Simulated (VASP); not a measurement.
Mg2Sn (strained antifluorite), r²SCAN single-point calculation: VASP's output and the unnamed code's

POSCAR

```
Sn Mg
 1.0000000000000000
     0.0000000000000000    3.3799352820999999    3.3123365763999999
     3.3799352820999999    0.0000000000000000    3.3123365763999999
     3.3799352820999999    3.3799352820999999    0.0000000000000000
 Sn  Mg
   1   2
Cartesian
  0.0000000000000000  0.0000000000000000  0.0000000000000000
  1.6899676410500000  1.6899676410500000  1.6561682881999999
  5.0699029231500008  5.0699029231500008  4.9685048646000007
```

VASP ran with the recommended PBE PAW datasets (18 valence electrons in the cell).

From OUTCAR

```
k-points           NKPTS =     30   k-points in BZ     NKDIM =     30   number of bands    NBANDS=     16

   NELECT =      18.0000    total number of electrons

   dimension x,y,z NGX =    36 NGY =   36 NGZ =   36
   dimension x,y,z NGXF=    72 NGYF=   72 NGZF=   72

  energy-cutoff  :      520.00
  volume of cell :       75.68
      direct lattice vectors                 reciprocal lattice vectors
     0.000000000  3.379935282  3.312336576    -0.147931827  0.147931827  0.150950843
     3.379935282  0.000000000  3.312336576     0.147931827 -0.147931827  0.150950843
     3.379935282  3.379935282  0.000000000     0.147931827  0.147931827 -0.150950843

 k-points in reciprocal lattice and weights: KPOINTS created by Atomic Simulation Env
   0.00000000  0.00000000  0.00000000       0.005
   0.16666667  0.00000000  0.00000000       0.037
   0.33333333  0.00000000  0.00000000       0.037
   0.50000000 -0.00000000  0.00000000       0.019
   0.16666667  0.16666667  0.00000000       0.009
   0.33333333  0.16666667  0.00000000       0.037
   0.50000000  0.16666667  0.00000000       0.037
  -0.33333333  0.16666667  0.00000000       0.037
   ...

 E-fermi :   4.4051

 k-point     1 :       0.0000    0.0000    0.0000
  band No.  band energies     occupation
      1     -17.1189      2.00000
      2     -17.1149      2.00000
      3     -17.1149      2.00000
      4     -17.0688      2.00000
      5     -17.0645      2.00000
      6      -5.2458      2.00000
      7       4.3110      1.98201
      8       4.3110      1.98201
      9       4.4001      1.12336
     10       6.4655      0.00000
     11       6.6884      0.00000
     12       6.8122      0.00000
     13       6.8122      0.00000
     14       9.3963      0.00000
     15      10.0174      0.00000
     16      10.2536      0.00000

 k-point     2 :       0.1667    0.0000    0.0000
  band No.  band energies     occupation
      1     -17.1182      2.00000
      2     -17.1142      2.00000
      3     -17.1138      2.00000
      4     -17.0686      2.00000
      5     -17.0644      2.00000
      6      -5.0052      2.00000
      7       2.4793      2.00000
      8       3.9835      2.00000
      9       4.0666      2.00000
     10       6.2109      0.00000
     11       7.2070      0.00000
     12       7.2429      0.00000
     13       8.4090      0.00000
     14       9.0902      0.00000
     15       9.2096      0.00000
     16      10.0679      0.00000

 k-point     3 :       0.3333    0.0000    0.0000
  band No.  band energies     occupation
      1     -17.1171      2.00000
      2     -17.1127      2.00000
      3     -17.1116      2.00000
      4     -17.0680      2.00000
      5     -17.0642      2.00000
      6      -4.3670      2.00000
      7       0.3287      2.00000
      8       3.5476      2.00000
      9       3.6689      2.00000
     10       5.7037      0.00000
     11       7.0401      0.00000
     12       7.1570      0.00000
     13       9.2387      0.00000
     14       9.9816      0.00000
     15      10.1073      0.00000
     16      10.8301      0.00000

 k-point     4 :       0.5000   -0.0000    0.0000
  band No.  band energies     occupation
      1     -17.1166      2.00000
      2     -17.1119      2.00000
      3     -17.1106      2.00000
      4     -17.0676      2.00000
      5     -17.0640      2.00000
      6      -3.8734      2.00000
      7      -0.6927      2.00000
      8       3.3826      2.00000
      9       3.5211      2.00000
     10       5.5261      0.00000
     11       6.7824      0.00000
     12       6.9141      0.00000
     13       8.9145      0.00000
     14      11.8000      0.00000
     15      12.0421      0.00000
     16      12.8476      0.00000

 k-point     5 :       0.1667    0.1667    0.0000
  band No.  band energies     occupation
      1     -17.1199      2.00000
      2     -17.1126      2.00000
      3     -17.1126      2.00000
      4     -17.0677      2.00000
      5     -17.0652      2.00000
      6      -4.9165      2.00000
      7       2.8214      2.00000
      8       3.3858      2.00000
      9       3.3858      2.00000
     10       5.7701      0.00000
     11       7.2277      0.00000
     12       8.2105      0.00000
     13       8.2105      0.00000
     14       8.9186      0.00000
     15      10.3625      0.00000
     16      10.9567      0.00000

 k-point     6 :       0.3333    0.1667    0.0000
  band No.  band energies     occupation
      1     -17.1198      2.00000
      2     -17.1108      2.00000
      3     -17.1104      2.00000
      4     -17.0668      2.00000
      5     -17.0656      2.00000
      6      -4.3950      2.00000
      7       1.0286      2.00000
      8       2.8366      2.00000
      9       2.9350      2.00000
     10       5.7902      0.00000
     11       7.0315      0.00000
     12       7.9681      0.00000
     13       8.4163      0.00000
     14      10.8941      0.00000
     15      11.0067      0.00000
     16      11.3297      0.00000

 ...

  Total        0.1680539      0.1680539      0.7171420      0.0000000      0.0000000      0.0000000
  in kB        3.5577698      3.5577698     15.1821930      0.0000000      0.0000000      0.0000000
  external PRESSURE =       7.4325775 kB  Pullay stress =       0.0000000 kB

 POSITION                                       TOTAL-FORCE (eV/Angst)
 -----------------------------------------------------------------------------------
      0.00000      0.00000      0.00000        -0.000000      0.000000     -0.000000
      1.68997      1.68997      1.65617         0.000000     -0.000000      0.000000
      5.06990      5.06990      4.96850         0.000000      0.000000     -0.000000
 -----------------------------------------------------------------------------------
    total drift:                               -0.000000      0.000000      0.000000

  FREE ENERGIE OF THE ION-ELECTRON SYSTEM (eV)
  ---------------------------------------------------
  free  energy   TOTEN  =       -33.8003659171 eV

  energy  without entropy=      -33.8000922040  energy(sigma->0) =      -33.80022906
```

Each program uses its own PAW datasets. VASP's cell holds 18 valence electrons and the unnamed code's 34. The unnamed code's stress includes a Pulay correction; VASP's doesn't.

Problem. What does the unnamed code give for the same cell and level of theory?

Solution. gap between bands v and c 0.03 eV; least direct gap 2.02 eV; pressure 1.0 GPa.

The unnamed code printed

```
SCF 1 converged in 8 iterations: F = -9892.207244 eV  dr2 = 3.10e-8
  greatest PAW one-centre occupation: 1.000 electrons in one spin orbital (limit 2), on the Mg atom at site 2 (counted from 0), in its partial waves of l = 0
NSCF: frozen V_eff on 7 k-points
SCF converged after 8 iterations
Free energy (F): -9892.207244 eV
Harris-Foulkes:  -9892.207244 eV  (|F-HF|=9.17e-10)
Internal energy: -9892.206999 eV  (E = F + TS)
E sigma→0 (E₀):  -9892.207121 eV
Entropy (-TS):   -0.000245 eV (-0.082 meV/atom)
Fermi energy:    7.224009 eV
--- Per-component energies (eV) ---
  E_band       = -856.939410
  E_kinetic    = 338.838219
  E_local      = -4363.128133  (includes V_loc(G=0)·N_el)
  E_nonlocal   = 159.065081
  E_hartree    = 1817.340648
  E_xc         = -428.441120
  E_vxc        = -182.844763  (∫ρ·V_xc dr)
  E_paw        = -4754.440619  (= ΣΔE_a)
  E_vpaw       = -455.339541  (= ΣTr[D̂ρ^β])
  E_aug_tail   = -0.000003  (compensation charges beyond the density's cutoff)
  E_vtau       = 11.786131  (kinetic-family band-sum trace: ∫τ·v_τ [+ j·A + Jᵃ·Aᵃ] dr)
  E_ewald      = -2662.123977
  E_core_change = 0.682904  (= ΣΔE_core)
  E_smearing   = -0.000245  (= −TS)
  E_closure    = 0.000000  (closes the sum)
  Σ components = -9892.207244   (vs F -9892.207244, Δ=0.00e0)
--- Forces (eV/Å), atoms counted from 1 ---
  atom   1  Sn     0.00000000     0.00000000    -0.00000000
  atom   2  Mg     0.00000000    -0.00000000     0.00000000
  atom   3  Mg    -0.00000000     0.00000000     0.00000000
  max |Σ_I F_I| component: 1.26e-29 eV/Å
--- Stress (GPa, compression-positive) ---
        0.579853       0.000000       0.000000
        0.000000       0.579853       0.000000
        0.000000       0.000000       1.781462
  P = ⅓ Tr σ = 0.9804 GPa (9.804 kbar)
--- Band table (eV; the first three rows and the last of 30) ---
  k-point 0: bands = ["-72.3404", "-72.3390", "-37.4444", "-37.4410", "-37.4410", "-37.4344", "-37.4336", "-37.4336", "-14.3649", "-14.3604", "-14.3604", "-14.3180", "-14.3128", "-2.4357", "7.1188", "7.1188", "7.2088", "9.2851", "9.5082", "9.6321", "9.6321"]
  k-point 1: bands = ["-72.3403", "-72.3391", "-37.4437", "-37.4405", "-37.4405", "-37.4351", "-37.4341", "-37.4341", "-14.3643", "-14.3598", "-14.3593", "-14.3178", "-14.3127", "-2.1943", "5.2927", "6.7931", "6.8769", "9.0360", "10.0252", "10.0610", "11.2291"]
  k-point 2: bands = ["-72.3401", "-72.3394", "-37.4419", "-37.4392", "-37.4391", "-37.4369", "-37.4355", "-37.4355", "-14.3634", "-14.3585", "-14.3572", "-14.3172", "-14.3124", "-1.5543", "3.1448", "6.3590", "6.4807", "8.5317", "9.8540", "9.9713", "12.0559"]
  k-point 29: bands = ["-72.3399", "-72.3396", "-37.4462", "-37.4420", "-37.4420", "-37.4329", "-37.4327", "-37.4327", "-14.3697", "-14.3515", "-14.3515", "-14.3159", "-14.3136", "-0.4667", "2.4773", "4.8422", "4.8422", "7.2383", "7.4771", "15.0847", "15.0847"]
```

Run time: the r2SCAN single point behind this (3 atoms in its input) took 1.8 min of wall time on one MPI rank of Intel Xeon Platinum 8488C. Command: `mpirun -np 1 vasp_std`. The host was shared with other jobs.
